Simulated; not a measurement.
# Two states of NiPtF$_{6}$

```
Ni F Pt
1.0
     5.32538    0.00000    0.00000
    -0.12759    5.21155    0.00000
     0.00000    0.00000   15.27956
Ni F Pt
1 6 1
Direct
  0.63029 0.34206 0.07049
  0.84960 0.00227 0.04357
  0.11361 0.96517 0.19584
  0.95539 0.53841 0.10644
  0.44474 0.63078 0.10103
  0.62695 0.19710 0.19969
  0.33360 0.12940 0.04069
  0.13956 0.83229 0.06891
```

Level: r2SCAN, with U_eff = 2.18 eV on Ni d (all-electron-ortho-atomic projectors); 500 eV; 4×4×1 (shifted by 0.5, 0.5, 0 steps) mesh; fermi-dirac occupations (width 0.0244 eV); the program, fixed geometry.

State A: no moments (no spin polarisation). State B: Ni1 up, F6 up (collinear spin).

Which state is lower, and how do they differ?

State B is lower by 294.9 meV an atom at zero smearing.

```
state  free energy (meV/atom)  largest moment in a small sphere (μB)  net moment (μB/cell)  gap on mesh (eV)  pressure (GPa)  largest force (eV/Å)
    A                   294.9                                   0.00                  0.00             metal            -0.9                  5.20
    B                     0.0                                   1.68                  3.00             metal            -0.1                  4.71
```

Origin: a slab in vacuum, so it need not be a known compound. Caveats: the exchange-correlation potential is rough where the density is thin; another magnetic order, which this cell may not hold, can open a gap; the k mesh is coarse if the cell is a metal; atoms or cell far from equilibrium; stress is the mean over slab and vacuum.

Run times: of two timed runs behind this (inputs of 8 atoms), the shorter took 5.1 min of wall time and the longer 6.5 min, on one thread (processor not recorded). The program was a development build.
